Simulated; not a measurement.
Method: DFT PBE, scalar-relativistic, plane waves, PAW. All cells share a 420 eV cutoff and Γ-centred k meshes spaced at most about 0.3 Å⁻¹ (about 0.25 or finer for metals, 2π included). No spin polarisation.

These are static total energies at zero pressure.

Two relaxed structures of In₄Ru:

A.

```xyz
5
Lattice="5.2042 0.0000 0.0000 0.0000 5.2042 0.0000 0.0000 0.0000 5.2042" Properties=species:S:1:pos:R:3 pbc="T T T"
In    0.0000    0.0000    0.0000
In    2.6021    2.6021    0.0000
In    2.6021    0.0000    2.6021
In    0.0000    2.6021    2.6021
Ru    2.6021    2.6021    2.6021
```

B.

```xyz
5
Lattice="-1.6161 1.6161 11.0595 1.6161 -1.6161 11.0595 1.6161 1.6161 -11.0595" Properties=species:S:1:pos:R:3 pbc="T T T"
In    0.0000    0.0000    4.1806
In    0.0000    0.0000   17.9385
In    0.0000    0.0000    9.4461
In    0.0000    0.0000   12.6730
Ru    0.0000    0.0000    0.0000
```

Task: Which is lower in energy, and by how much?

Result: B is lower, by 19 meV/atom. A has space group Pm-3m (No. 221), 28.2 Å³/atom and no gap on its mesh; B has space group I4/mmm (No. 139), 23.1 Å³/atom and no gap. Counting all near atoms (those within 1.25 times the shortest distance at each site; a plus sign parts nearer from farther groups; a slash parts the counts of unlike sites), A has In 2/12+8, Ru 6 and B has In 12/4+9, Ru 8+4. The denser one is the lower, and pressure would at first widen the difference. Even the lower one lies +0.07 eV/atom against the reference forms of the elements (uncorrected), so neither is stable at this level. Both come from invented guesses. The lowest form computed isn't among them: it has space group Im-3m (No. 229), 24.7 Å³/atom and lies 94 meV/atom below the best shown.

The k mesh leaves some 4 meV/atom of noise in the energy of each metallic cell. Cells relaxed within their symmetry can be saddle points. Some structure types and database cells were kept out of the candidates from the start, so a known form may be missing.
